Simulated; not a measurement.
All numbers below come from DFT PBE, scalar-relativistic, plane waves, PAW. All cells share a 420 eV cutoff and Γ-centred k meshes spaced at most about 0.3 Å⁻¹ (about 0.25 or finer for metals, 2π included). No spin polarisation.

Temperature and zero-point effects are left out.

Task: Which of these relaxed structures of Si₂Sn₃ is the lowest in energy?
A.

```cif
data_structure
_symmetry_space_group_name_H-M 'P-3m1'
_symmetry_Int_Tables_number 164
_cell_length_a 4.6516
_cell_length_b 4.6516
_cell_length_c 6.6258
_cell_angle_alpha 90.000
_cell_angle_beta 90.000
_cell_angle_gamma 120.000
_cell_volume 124.16
loop_
_atom_site_label
_atom_site_type_symbol
_atom_site_symmetry_multiplicity
_atom_site_Wyckoff_symbol
_atom_site_fract_x
_atom_site_fract_y
_atom_site_fract_z
_atom_site_occupancy
Si1 Si 2 d 0.66667 0.33333 0.78464 1
Sn1 Sn 1 a 0.00000 0.00000 0.00000 1
Sn2 Sn 2 d 0.66667 0.33333 0.34764 1
```

B.

```cif
data_structure
_symmetry_space_group_name_H-M 'P-4m2'
_symmetry_Int_Tables_number 115
_cell_length_a 4.0299
_cell_length_b 4.0299
_cell_length_c 7.5922
_cell_angle_alpha 90.000
_cell_angle_beta 90.000
_cell_angle_gamma 90.000
_cell_volume 123.30
loop_
_atom_site_label
_atom_site_type_symbol
_atom_site_symmetry_multiplicity
_atom_site_Wyckoff_symbol
_atom_site_fract_x
_atom_site_fract_y
_atom_site_fract_z
_atom_site_occupancy
Si1 Si 2 g 0.50000 0.00000 0.27629 1
Sn1 Sn 1 a 0.00000 0.00000 0.00000 1
Sn2 Sn 2 g 0.50000 0.00000 0.65358 1
```

Result: B. The other, A, lies 12 meV/atom higher. Forms: B P-4m2; A La2O3 (A sesquioxide) type, P-3m1. Counting Si atoms around Sn (those within 1.25 times the shortest such distance or 1.15 times the sum of covalent radii, 1.27 where that leaves under three; the shortest distance is added where it exceeds 1.18 times the sum of covalent radii; a slash parts the counts of unlike sites): B has Sn 4/5; A has Sn 4/6 from 3.0 Å. Both come from invented guesses. The lowest form computed isn't among them: it has Si and Sn ordered on diamond sites, space group R-3m (No. 166), 29.6 Å³/atom and lies 153 meV/atom below the best shown. Even the lowest of the cells shown lies +0.31 eV/atom against the elements.

The k mesh leaves some 4 meV/atom of noise in the energy of each metallic cell. Cells relaxed within their symmetry can be saddle points. Some types were kept out of the candidates beforehand, so the set may lack a known form.
